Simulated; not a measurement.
## MoSe in the NiAs-type structure

The computed numbers are results of PBE, scalar-relativistic (collinear spin) in a plane-wave PAW code at 420 eV, Γ-centred 10×10×6 mesh, 0.05 eV Gaussian smearing; PAW files: the program's generated set soft_2.

```xyz
4
Lattice="4.0731 0.0000 0.0000 -2.0365 3.5274 0.0000 0.0000 0.0000 5.0985" Properties=species:S:1:pos:R:3 pbc="T T T"
Mo    0.0000    0.0000    0.0000
Mo    0.0000    0.0000    2.5493
Se    0.0000    2.3516    1.2746
Se    2.0365    1.1758    3.8239
```

The start was a prototype's sites filled with these elements, not a measured cell.

Magnetic state: non-magnetic, site spin moments none.

The geometry was relaxed with PBE and stays fixed; the gap of the first row includes a band path, the others are on their meshes. A negative pressure means that the level wants a smaller cell.

```
 level           k-mesh  gap (eV)  P (GPa)  largest spin moment (μB)  rough cost (core-min)
   PBE          10×10×6     metal      0.0                      0.00                      –
PBEsol          10×10×6     metal     -5.8                      0.00                      –
r²SCAN  10×10×6, 500 eV     metal     -1.3                      0.10                    1.5
   LDA          10×10×6     metal     -8.7                      0.00                      –
```

Task: And under PBE with spin–orbit coupling, moments started along [001] (10×10×6): gap, the largest spin moment, pressure?

Result: Gap zero (metallic), pressure 0.1 GPa, largest spin moment 0.00 μB; cost about 5 core-minutes.

**Reading the ladder.**

To first order a pressure P at this geometry moves the equilibrium volume by ΔV/V ≈ P/B0, with B0 = 140 GPa from PBE's equation of state: r²SCAN −1.29/140.0 = −0.9 %, about 18.1 Å³/atom; PBEsol −5.79/140.0 = −4.1 %, about 17.6 Å³/atom; LDA −8.66/140.0 = −6.2 %, about 17.2 Å³/atom (from 18.31). These are estimates, not relaxations, and those over 6 % overshoot where the cell shrinks, since it stiffens.

The pressures rise from LDA over PBEsol to PBE. The gradient terms favour an uneven density and so weaken the binding; PBEsol's are smaller than PBE's, and LDA has none.

Site moments are integrated over atomic spheres, and over Gaussian weights of 0.5 Å with spin–orbit coupling, which catches less, so rows with and without it don't compare exactly; the coupling itself also lowers spin moments.

Levels after the first row that show no cost went on from its state.

Pressures are a third of the stress tensor's trace; costs are rough, on shared cores (Arm Neoverse V2).
